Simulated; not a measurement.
**Ionic part of the dielectric constant of CdS₂, mode by mode**

Level of theory: DFT PBE, scalar-relativistic, plane waves, PAW. Plane waves to 420 eV; Γ-centred k mesh 4×4×4; fixed occupations. No spin polarisation. Phonons by linear response, acoustic sum rule imposed.

Space group Pa-3 (No. 205), cubic, a = 6.403 Å. Cd has 6 S at 2.73 Å; S has 1 S at 2.09 Å and 3 Cd at 2.73 Å.

The structure comes from a proposed guess, relaxed at this level; another structure or a mixture of phases may lie lower. The run warned that its linear response isn't converged on this k mesh, so dielectric tensors, Born charges and infrared intensities are rough, and the frequencies may be too.

The primitive cell has V = 262.47 Å³ and ε∞,xx = 7.696. Each polar mode adds Δε = (4.92064×10⁷/V)·S/ν² along x, with S its oscillator strength in e²/amu, ν in cm⁻¹ and V in Å³.

Q: From these modes, find each Δε and ε0,xx.
| ν (cm⁻¹) | S_xx (e²/amu) |
| --- | --- |
| 49.40 | 0.00108 |
| 81.30 | 0.02236 |
| 135.71 | 0.5655 |
| 174.37 | 0.1623 |
| 213.55 | 0.05786 |

A:
```json
{"ν (cm⁻¹)": "49.40", "Δε": "0.08"}
{"ν (cm⁻¹)": "81.30", "Δε": "0.63"}
{"ν (cm⁻¹)": "135.71", "Δε": "5.76"}
{"ν (cm⁻¹)": "174.37", "Δε": "1.00"}
{"ν (cm⁻¹)": "213.55", "Δε": "0.24"}
```

The sum is 7.71, so ε0,xx = 15.41; the run's tensor has 15.41.

Q: Where do the longitudinal modes lie for a wave vector along x?

A: At 49.52, 82.69, 160.38, 196.08, 222.99 cm⁻¹. The Lyddane–Sachs–Teller product Π(ν_LO/ν_TO)² = 2.00 agrees with ε0/ε∞ = 2.00.

Run time: the PBE phonon run behind this took 5.8 min of wall time on 3 threads of Intel Xeon at 2.5 GHz (Skylake/Cascade Lake), with a peak memory of 3.1 GiB. Command: `dft run input.yaml --threads 3 --pin off --max-ram 7680MiB --backend cpu --events-out ev --progress --plain --runs-dir out`. The host was shared, and the program was a development build.
